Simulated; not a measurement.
Theory: DFT PBE, scalar-relativistic, plane waves, PAW. Several structures of GaW were relaxed, and the powder pattern of one of them was computed from 10° to 70° in 2θ (λ = 1.5406 Å; lines under 1 % are left out).

Cu Kα1 powder pattern (kinematic, no thermal factors).
2θ (°) (relative intensity): 30.14 (36), 34.94 (100), 50.25 (73), 59.72 (17), 62.67 (25)

Task: Which structure gives it?
A.

```
Ga W
1.0
     3.12694    0.00000    0.00000
     0.00000    3.12694    0.00000
     0.00000    0.00000    3.12694
Ga W
1 1
Direct
  0.50000 0.50000 0.50000
  0.00000 0.00000 0.00000
```

B.

```
Ga W
1.0
     2.87187    0.00000    0.00000
    -1.43593    2.48711    0.00000
     0.00000    0.00000    8.78184
Ga W
2 2
Cartesian
  0.0000 1.6581 2.1955
  1.4359 0.8290 6.5864
  0.0000 0.0000 0.0000
  0.0000 0.0000 4.3909
```

C.

```
Ga W
1.0
     2.72661    0.00000    0.00000
     0.00000    2.72661    0.00000
     0.00000    0.00000    4.20545
Ga W
1 1
Direct
  0.00000 0.00000 0.00000
  0.50000 0.50000 0.50000
```

D.

```
Ga W
1.0
     0.00000    2.56569    2.56569
     2.56569    0.00000    2.56569
     2.56569    2.56569    0.00000
Ga W
1 1
Cartesian
  2.5657 2.5657 2.5657
  0.0000 0.0000 0.0000
```

Result: D. Its strongest line, at 2θ = 34.94°, has d = λ/(2 sin θ) = 2.566 Å and is the (2 0 0) reflection of the conventional Fm-3m cell with a = 5.131 Å. The others have their strongest lines at 40.8° (A); 41.7° (B); 39.4° (C).

The cells needn't be stable.
